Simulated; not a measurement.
Calculated ¹⁷O NMR of the central transition for SiO2 at a changed volume

Cell: a computed structure from the Materials Project (it need not be an observed phase), relaxed with PBE at fixed cell and then changed (volume scaled by 1.01).

Space group P2_1 (No. 4); a = 4.9472, b = 8.2069, c = 5.0217 Å, β = 118.37°.

```
site  Wyckoff  site symmetry       x       y       z
 Si1       2a              1  0.5735  0.9380  0.3444
 Si2       2a              1  0.7540  0.5634  0.3104
  O5       2a              1  0.4470  0.9437  0.5909
  O6       2a              1  0.6493  0.7507  0.3047
  O7       2a              1  0.1199  0.5503  0.5465
  O8       2a              1  0.6964  0.5089  0.9753
```

One atom of each set is listed.

The numbers come from a DFT calculation (PBE, plane waves and PAW (field gradients read without the response of the frozen cores, which leaves them typically 4 to 6 % off), scalar-relativistic, 420 eV cutoff, Γ-centred 5×3×5 k-points, Fermi–Dirac smearing 0.02 eV).

¹⁷O has I = 5/2 and Q = -25.58 mb (Pyykkö 2018); at 35.2 T its Larmor frequency is ν₀ = 203.3 MHz. Only the quadrupole interaction is simulated: positions count from each site's isotropic chemical shift, and J coupling is left out, as are shift anisotropy and dipolar coupling, which fast spinning averages.

(1) What does the ¹⁷O spectrum (fast magic-angle spinning) show for each site?

Results:

(1) 

```
site                 first shell  C_Q (MHz)     η  P_Q (MHz)  δ_QIS (ppm)  breadth (kHz)
  O5  2 Si at 1.63 Å, angle 139°      -5.98  0.26       6.05        -5.32           2.47
  O6  2 Si at 1.62 Å, angle 173°      -6.81  0.04       6.81        -6.73           2.97
  O7  2 Si at 1.63 Å, angle 145°      -6.21  0.20       6.25        -5.67           2.60
  O8  2 Si at 1.63 Å, angle 141°      -6.02  0.25       6.08        -5.38           2.49
```

δ_QIS = −(ν_Q²/30ν₀²)[I(I+1) − 3/4](1 + η²/3) × 10⁶ ppm with ν_Q = 3|C_Q|/[2I(2I−1)]; it falls as 1/B₀² in ppm, and the breadth as 1/B₀ in kHz.

At O5, O7 and O8 V_zz runs parallel to the line that joins its two neighbours (within 1°) in each case. At O6 V_zz points along the line of its two bonds (within 1°).

Timing: the run behind this (12 atoms in its input) took 15 s of wall time on one thread of Intel Xeon Platinum 8488C (Sapphire Rapids), with a peak memory of 0.49 GiB. Launch command: `dft run input.yaml --threads 1 --pin off --max-ram 3072MiB --backend cpu --events-out ev --progress --plain --runs-dir out`. The host was shared, so the time is rough. The program was a development build.
